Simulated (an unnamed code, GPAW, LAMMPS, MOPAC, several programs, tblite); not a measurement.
# NaCl (honeycomb monolayer) from semi-empirical methods to plane-wave DFT

A free-standing honeycomb monolayer of NaCl, relaxed with r2SCAN in the unnamed code, was computed with several methods. In-plane lattice: a = 4.511 Å, b = 4.511 Å, γ = 120.0°; thickness between the outer nuclei 0.00 Å. Na has 3 Cl at 2.60 Å; Cl has 3 Na at 2.60 Å. No spin polarisation and no zero-point or thermal motion; the cell was built from a prototype and may be hypothetical.

```yaml
crystal:
  lattice:
    - [4.51073, 0.00000, 0.00000]
    - [-2.25537, 3.90641, 0.00000]
    - [0.00000, 0.00000, 24.60000]
  atoms:
    - { symbol: Na, position: [0.33333, 0.66667, 0.33333] }
    - { symbol: Cl, position: [0.66667, 0.33333, 0.33334] }
```
The sheet repeats along a and b alone.

Gaps and times are for a single point on this cell. Times are rough, from shared hosts (Arm Neoverse V1), and each method has its own mesh and cell size. PM6 (MOPAC), PM7 (MOPAC), GFN1-xTB (tblite), GFN2-xTB (tblite) treat a cluster of cells at its zone centre, which samples few k points: where these miss a band edge, the gap comes out too large for that reason alone. Gaps from k meshes are read at a limited set of points (mesh, symmetry points, PBE's band edges), so each method's own least gap may be somewhat smaller. Force fields have no electrons; where one was fitted to this phase, its volume and modulus reflect the fit. xTB and the PM methods were fitted mostly to molecules, and can miss a solid's gap by electronvolts. Minimal bases can be far off for gaps. d marks a direct gap, i an indirect one (no mark: not told apart), a dash a value that wasn't computed or didn't pass its checks.

| method | kind | gap (eV) | atoms computed | processor time |
| --- | --- | --- | --- | --- |
| ffield.eim (LAMMPS) | force field | – | 2 | |
| PM7 (MOPAC) | semi-empirical | 14.72 | 18 | |
| PM6 (MOPAC) | semi-empirical | 10.89 | 18 | |
| GFN1-xTB (tblite) | tight binding | 5.14 | 18 | |
| GFN2-xTB (tblite) | tight binding | 3.32 | 18 | |
| light PBE (260 eV and a coarse mesh) | light plane-wave | 5.07 i | 2 | 1.7 s |
| PBE | semilocal | 5.08 i | 2 | 5.8 s |
| PBE/single zeta (GPAW) | small basis | 4.72 i | 2 | |
| r2SCAN | semilocal | 5.92 i | 2 | 19 s |

Against r2SCAN (5.92 eV) and with closed or daggered gaps left aside, the nearest gap at the points sampled is that of GFN1-xTB (tblite) (-0.78 eV) and the farthest that of PM7 (MOPAC) (+8.80 eV). r2SCAN is only a yardstick of convenience: semilocal gaps usually lie below measured ones, which GLLB-SC and hybrids aim to mend.

Runs without a result: GLLB-SC (GPAW) (single point).

Relaxed on its own, the cell leaves this structure with ffield.eim (LAMMPS), so no volume is listed.
